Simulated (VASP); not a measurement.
Set up this calculation in VASP 6.6.1, as the native input.

```yaml
Task: single point
Functional: LDA
Potentials_or_basis: VASP PAW LDA potentials, release 64 (Be, Te)
Cutoff: 520 eV
k_mesh: 8 × 6 × 8
Occupations: gaussian, width 0.02 eV
Spin: no spin polarisation
Dipole_correction: no
Further_INCAR_settings: ALGO = Fast; EDIFF = 1e-06; NBANDS = 16
```

The structure of BeTe lies in POSCAR:

```
BeTe
1.0
    3.9416705380      0.0000000000      0.0000000000
    0.0000000000      5.5743639333      0.0000000000
    0.0000000000      0.0000000000      3.9113926383
Be Te
2 2
Direct
    0.0000000000      0.0000000000      0.0000000000
    0.5000000000      0.5000000000      0.5000000000
    0.0000000000      0.2500000000      0.5000000000
    0.5000000000      0.7500000000      0.0000000000
```

The cell comes from a database or a generator and needn't be the stable form of this composition.

The input as run:

INCAR

```
SYSTEM = BeTe
  PREC = Accurate
  ENCUT = 520
  EDIFF = 1E-6
  ISMEAR = 0
  SIGMA = 0.02
  LREAL = .FALSE.
  LASPH = .TRUE.
  NELM = 100
  ALGO = Fast
  ISIF = 2
  LWAVE = .FALSE.
  LCHARG = .FALSE.
  NBANDS = 16
```

KPOINTS

```
regular mesh
0
G
  8 6 8
  0 0 0
```

Potentials or basis: VASP PAW LDA potentials, release 64 (Be, Te).

Launch:

```bash
$ cat potpaw_LDA.64/Be/POTCAR potpaw_LDA.64/Te/POTCAR > POTCAR
$ mpirun -np 1 vasp_std > vasp.out
```

Results of the run:

The pressure is 0.1 GPa. The largest force is 0.040 eV/Å and the band gap on the k mesh is 1.75 eV.

Caveat: spin-orbit coupling is left out, which moves the levels of the heavy elements.

Run time: 110 s on 1 thread of AMD EPYC 7R13 Processor (Zen 3) (shared host), peak memory 0.22 GiB.
